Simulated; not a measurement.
GaAs:

```
Ga As
1.0
     5.45633    0.00000    0.00000
     0.00000    2.45426    2.07716
     0.00000   -2.45426    2.07716
Ga As
1 1
Cartesian
  0.0000 0.0000 0.5733
  0.0000 0.0000 2.8843
```

The cell was built by a generator and needn't be a form met in nature.

- Program: an electronic-structure code
- Task: relaxation of cell and atoms
- Functional: HSE03
- Potentials or basis: built-in PAW
- Cutoff: 420 eV (not typed: the program's choice for these potentials)
- k mesh: 3 × 4 × 4
- Occupations: fermi-dirac, width 0.05 eV
- Spin: no spin polarisation

At the start: volume 27.82 Å³/atom.

Task: Where does the relaxation end?

Result: It ends after 22 steps and the volume is 19.67 Å³/atom (-29.3 %); space group P4/mmm (No. 123, to 0.05 Å).

The path:
| step | energy change (eV) | largest force (eV/Å) | volume (Å³) |
| --- | --- | --- | --- |
| 1 | 0.0000 | 12.6237 | 55.63 |
| 2 | -2.3282 | 1.8927 | 59.36 |
| 3 | -2.9305 | 0.8098 | 63.77 |
| 4 | -3.2588 | 0.4974 | 65.44 |
| 5 | -3.3966 | 0.1756 | 66.52 |
| 6 | -3.4127 | 0.0749 | 66.03 |
| 7 | -3.4269 | 0.0105 | 63.75 |
| 8 | -3.4485 | 0.0640 | 61.12 |
| 9 | -3.4803 | 0.1008 | 58.48 |
| 10 | -3.5218 | 0.0895 | 55.42 |
| 11 | -3.6232 | 0.0811 | 52.33 |
| 12 | -3.7474 | 0.0797 | 49.05 |
| 13 | -3.9989 | 0.0753 | 45.67 |
| 14 | -4.2519 | 0.0705 | 42.30 |
| 15 | -4.3786 | 0.0475 | 38.60 |
| 16 | -4.3825 | 0.0399 | 38.65 |
| 17 | -4.3827 | 0.0008 | 38.64 |
| 18 | -4.3827 | 0.0001 | 38.64 |
| 19 | -4.4308 | 0.0000 | 38.64 |
| 20 | -4.4390 | 0.0000 | 39.20 |
| 21 | -4.4391 | 0.0001 | 39.35 |
| 22 | -4.4394 | 0.0001 | 39.35 |

Final structure:
```cif
data_structure
_symmetry_space_group_name_H-M 'P 1'
_symmetry_Int_Tables_number 1
_cell_length_a 2.8347
_cell_length_b 3.7258
_cell_length_c 3.7258
_cell_angle_alpha 89.997
_cell_angle_beta 90.000
_cell_angle_gamma 90.000
_cell_volume 39.35
loop_
_atom_site_label
_atom_site_type_symbol
_atom_site_fract_x
_atom_site_fract_y
_atom_site_fract_z
_atom_site_occupancy
Ga1 Ga 0.00000 0.16615 0.16615 1
As1 As 0.00000 0.66616 0.66616 1
```

Caveat: the k mesh is coarse (spacing up to 0.50 Å⁻¹), so the values aren't converged, least of all with exact exchange; the volume moved by over 15 %; the plane-wave basis is chosen anew once the cell has moved, so the energies of steps on either side of that aren't comparable; the PAW data sets come from PBE, with cores solved anew for the run's functional, which leaves a small shift of forces and pressure.

Run time: a run of the HSE03 cell relaxation behind this (2 atoms in its input) needed 9.3 min of wall time on 2 threads of Intel Xeon at 2.7 GHz, with a peak memory of 0.98 GiB. Launch command: `dft run input.yaml --threads 2 --pin off --max-ram 5632MiB --backend cpu --events-out ev --progress --plain --runs-dir out`. The host was shared, and the program was a development build.
